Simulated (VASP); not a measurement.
A VASP 6.6.1 single-point calculation on CsI

INCAR

```
LREAL = .FALSE.
NBANDS = 48
EDIFF = 1E-7
ENCUT = 520
NELM = 64
LWAVE = .FALSE.
ISMEAR = 0
ISIF = 2
GGA = PS
SIGMA = 0.01
LCHARG = .FALSE.
IBRION = -1
PREC = Accurate
NSW = 0
LASPH = .TRUE.
```

KPOINTS

```
KPOINTS created by Atomic Simulation Environment
0
Gamma
6 6 6
0 0 0
```

POSCAR

```
Cs I
 1.0000000000000000
     4.6081396953655354    0.0000000000000000   -0.0000000000000000
     0.0000000000000000    4.6081396953655354   -0.0000000000000000
    -0.0000000000000000   -0.0000000000000000    4.6081396953655354
 Cs  I
   1   1
Cartesian
  0.0000000000000000  0.0000000000000000 -0.0000000000000000
  2.3040698476827677  2.3040698476827677  2.3040698476827677
```

The recommended PBE PAW datasets give the neutral cell 16 valence electrons.

Command

```
mpirun -np 1 vasp_std
```

Task: Predict the outcome of this run.

Result: It converged. Results: gap between bands v and c on the k mesh 3.62 eV; least direct gap on the k mesh 3.72 eV; pressure -0.7 GPa. Band v is the last that the valence electrons fill when counted band by band, and c is the next.

OSZICAR

```
N       E                     dE             d eps       ncg     rms          rms(c)
DAV:   1     0.774500593312E+02    0.77450E+02   -0.50807E+03  1920   0.275E+02
DAV:   2    -0.133482455521E+01   -0.78785E+02   -0.71725E+02  2384   0.706E+01
DAV:   3    -0.586642388942E+01   -0.45316E+01   -0.44767E+01  2376   0.162E+01
DAV:   4    -0.590243101284E+01   -0.36007E-01   -0.35995E-01  2296   0.146E+00
DAV:   5    -0.590294947980E+01   -0.51847E-03   -0.51845E-03  2320   0.176E-01    0.136E+00
DAV:   6    -0.578505901961E+01    0.11789E+00   -0.86394E-03  2496   0.465E-01    0.902E-01
DAV:   7    -0.575926723287E+01    0.25792E-01   -0.19325E-02  2288   0.441E-01    0.462E-01
DAV:   8    -0.576136417254E+01   -0.20969E-02   -0.38580E-03  2216   0.153E-01    0.858E-02
DAV:   9    -0.576147020531E+01   -0.10603E-03   -0.20047E-04  2360   0.378E-02    0.530E-02
DAV:  10    -0.576150367663E+01   -0.33471E-04   -0.47858E-05  2248   0.178E-02    0.301E-02
DAV:  11    -0.576149203408E+01    0.11643E-04   -0.87358E-06  2192   0.985E-03    0.438E-03
DAV:  12    -0.576149229529E+01   -0.26121E-06   -0.18066E-06  2240   0.303E-03    0.195E-03
DAV:  13    -0.576149237004E+01   -0.74745E-07   -0.13943E-07  2240   0.890E-04
   1 F= -.57614924E+01 E0= -.57614924E+01  d E =-.296411E-72
```

On sound settings PBEsol gives a gap of 3.62 eV on its mesh and a pressure of -0.7 GPa for the intended cell.

Timing: the VASP run behind this (2 atoms in its input) took 57 s of wall time on one MPI rank of Intel Xeon Platinum 8488C. The host was shared with other jobs, which can slow a run.
